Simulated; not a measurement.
# What a trial cell of ZrSe₃ relaxes into

The calculation used an electronic-structure code, DFT PBE, scalar-relativistic, plane waves, PAW. Cutoff 420 eV, Γ-centred k mesh, Gaussian smearing, no spin polarisation in the final step.

ZrSe₃ was placed on the ReO3 structure type (Pm-3m, No. 221), with Zr in place of Re, Se in place of O, at a guessed volume.

```xyz
4
Lattice="4.7548 0.0000 0.0000 0.0000 4.7548 0.0000 0.0000 0.0000 4.7548" Properties=species:S:1:pos:R:3 pbc="T T T"
Zr    0.0000    0.0000    0.0000
Se    2.3774    0.0000    0.0000
Se    0.0000    2.3774    0.0000
Se    0.0000    0.0000    2.3774
```

Cell and atoms relax at zero pressure; the relaxation can't lower the symmetry of the start. After a coarse first stage the cell is made exact in the group found at 0.06 Å.

The zero of energy is the elements' standard structures at the same level; no fitted shifts are applied.

Which crystal results?

It keeps Pm-3m (No. 221). The result has the ReO3 structure. Conventional cell: a = 5.235 Å. Zr has 6 Se at 2.62 Å; around Se lie 2 Zr at 2.62 Å.

```xyz
4
Lattice="5.2347 0.0000 0.0000 0.0000 5.2347 0.0000 0.0000 0.0000 5.2347" Properties=species:S:1:pos:R:3 pbc="T T T"
Zr    0.0000    0.0000    0.0000
Se    2.6174    0.0000    0.0000
Se    0.0000    2.6174    0.0000
Se    0.0000    0.0000    2.6174
```

What are its volume, energy, density and gap?

The volume per atom is 35.86 Å³ and the density is 3.80 g/cm³. The energy over the elements is -0.52 eV/atom. The gap on the 10×10×10 mesh is 0 eV (a metal).

The final run used a 10×10×10 mesh on its 4-atom cell and 0.10 eV smearing. The k mesh leaves about 4 meV/atom of noise in metals. A structure relaxed within its symmetry needn't be a true minimum. The steps took about 40 core-seconds in all.

Cost: 3 runs of about 0.72 core-minutes in all, on Intel Xeon 6975P-C (Granite Rapids) (shared hosts).